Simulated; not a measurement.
## What DFT gives for BaMoO₃

```xyz
5
Lattice="4.0146 0.0000 0.0000 0.0000 4.0146 0.0000 0.0000 0.0000 4.0146" Properties=species:S:1:pos:R:3 pbc="T T T"
Mo    0.0000    0.0000    0.0000
O     2.0073    0.0000    0.0000
O     0.0000    2.0073    0.0000
O     0.0000    0.0000    2.0073
Ba    2.0073    2.0073    2.0073
```

Level: r2SCAN, no spin polarisation; 500 eV; 6×6×6 Γ-centred mesh; fermi-dirac occupations (width 0.1 eV); the program, fixed geometry.

(1) What is the formation energy?

(2) What do density and ELF say about some of the short contacts?

(3) Is there a gap?

(4) Are the atoms at rest?

Origin: a known structure type with other elements, at an estimated volume, so it need not be a known compound. Caveats: many states at the Fermi level without spin polarisation, so a magnetic state may lie lower; correlation that this level lacks may open a gap in such a compound.

Answers

(1) -2.61 eV an atom against the elements' usual phases (free molecules for gases, crystals otherwise, with no correction for O₂ or N₂), so it is bound against them; other compounds may still compete. Relaxing would lower it.

(2) Mo–O at 2.01 Å: least valence density 0.76 e/Å³ and ELF 0.19 there. Ba–O at 2.84 Å: least valence density 0.17 e/Å³ and ELF 0.07 there. These are pseudo-fields; inside the PAW spheres they differ from the all-electron ones.

(3) It is a metal, with about 2.2 states/eV a cell as the mean within 0.25 eV of the Fermi level, mostly Mo d (72 %) and O p (24 %).

(4) The forces vanish by the symmetry of the sites.

Time and hardware: the run behind this (5 atoms in its input) took 34 s of wall time on one thread of Arm Neoverse V2. Command: `dft run input.yaml --threads 1 --pin off --max-ram 2560MiB --backend cpu --events-out ev --progress --plain --runs-dir out`. The host was shared, and the program was a development build.
